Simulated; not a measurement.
# NiCl2, rutile type: one geometry, two states

Aim: solve NiCl2, rutile type (a structure type of another compound, with these elements put in) from each of its saved states, at one geometry and mesh, and see which is lowest and how they differ.

All numbers below are computed with an electronic-structure code (DFT, PBE, with U_eff = 6.48 eV on Ni d, plane waves, PAW).

### 1 Geometry

It takes space group P4_2/mnm (No. 136, tetragonal). Conventional cell: a = 5.638 Å, b = 5.638 Å, c = 3.706 Å, α = 90.00°, β = 90.00°, γ = 90.00°. Ni (site symmetry mmm) has 6 Cl at 2.42 Å as nearest neighbours. Around Cl (site symmetry m2m) lie 3 Ni at 2.42 Å.

The coordinates stand in the input below.

The states: A, Ni1 up, Ni2 up (collinear spin); B, Ni1 down, Ni2 up (collinear spin). Each run reads its own saved solution as saved_state.

### 2 Run from state A

input.yaml

```yaml
crystal:
  lattice:
    - [5.63782293, 0.0, 0.0]
    - [0.0, 5.63782293, 0.0]
    - [0.0, 0.0, 3.70603236]
  atoms:
    - { symbol: Ni, position: [0.0, 0.0, 0.0], spin: 2.0 }
    - { symbol: Ni, position: [0.5, 0.5, 0.5], spin: 2.0 }
    - { symbol: Cl, position: [0.304, 0.304, 0.0] }
    - { symbol: Cl, position: [0.696, 0.696, 0.0] }
    - { symbol: Cl, position: [0.804, 0.196, 0.5] }
    - { symbol: Cl, position: [0.196, 0.804, 0.5] }
kpoints:
  mp_grid: { grid: [4, 4, 6], shift: [0, 0, 0] }
magnetization:
  spin_polarized: true
scf:
  occupations: { method: fermi_dirac }
  lower_state_search: "off"
  max_iter: 200
hamiltonian:
  pseudopotentials: { kind: paw }
  xc: pbe
  hubbard:
    projectors: all-electron-ortho-atomic
    sites: [{ species: Ni, l: d, u_eff: 6.48 }]
basis:
  ecutwfc: 420
  fft_grid_basis: typed
output:
  forces: true
  stress: true
  eigenvalues: true
  bader: true
  populations: true
  elf: true
  write_potential: true
  volumetric_format: npy
  dos:
    e_range: [-12, 8]
    de: 0.05
    projected: { site_lists: { Cl: [Cl], Ni: [Ni] } }
checkpoint:
  read: saved_state
```

Launch:

```sh
$ dft run input.yaml --threads 1 --pin off --max-ram 2560MiB --backend cpu --events-out ev --progress --plain --runs-dir out
```

### 4 Run from state B

Edit input.yaml of step 2 so:

```diff
@@ -12,4 +12,19 @@
     - { symbol: Cl, position: [0.196, 0.804, 0.5] }
+  symmetry: { detect: false, time_reversal: true }
 kpoints:
   mp_grid: { grid: [4, 4, 6], shift: [0, 0, 0] }
+  band_path:
+    path:
+      - [0.0, 0.0, 0.0]
+      - [0.0, 0.5, 0.0]
+      - [0.5, 0.5, 0.0]
+      - [0.0, 0.0, 0.0]
+      - [0.0, 0.0, 0.5]
+      - [0.0, 0.5, 0.5]
+      - [0.5, 0.5, 0.5]
+      - [0.0, 0.0, 0.5]
+      - [0.0, 0.5, 0.0]
+      - [0.0, 0.5, 0.5]
+      - [0.5, 0.5, 0.0]
+    npoints: 7
 magnetization:
```

(Steps that only read results are left out.)

Before running it: what results should come out? Wanted: for each run, free energy; largest site moment; size of the net moment; gap; pressure; largest force.

As calculated:

```tsv
state	free energy (meV/atom)	largest site moment (μB)	size of the net moment (μB/cell)	gap (eV)	pressure (GPa)	largest force (eV/Å)	SCF cycles
A	12.3	1.73	4.00	2.28	2.4	0.01	11
B	0.0	1.70	0.00	2.47	2.1	0.01	13
```

**Reading.** State B wins by 12.3 meV per atom over A. Gaps that take in a band path and gaps read on the mesh alone aren't sampled alike. Every run converged, so convergence alone does not show that a state is the lowest.

Keep in mind: gaps of Fe, Co and Ni magnets can come out low on these datasets.

Timing: of two timed runs behind this (inputs of 6 atoms), the shorter took 44 s of wall time and the longer 1.8 min, on one thread of Intel Xeon Platinum 8488C (Sapphire Rapids). The hosts were shared, so the times are rough. The program was a development build.
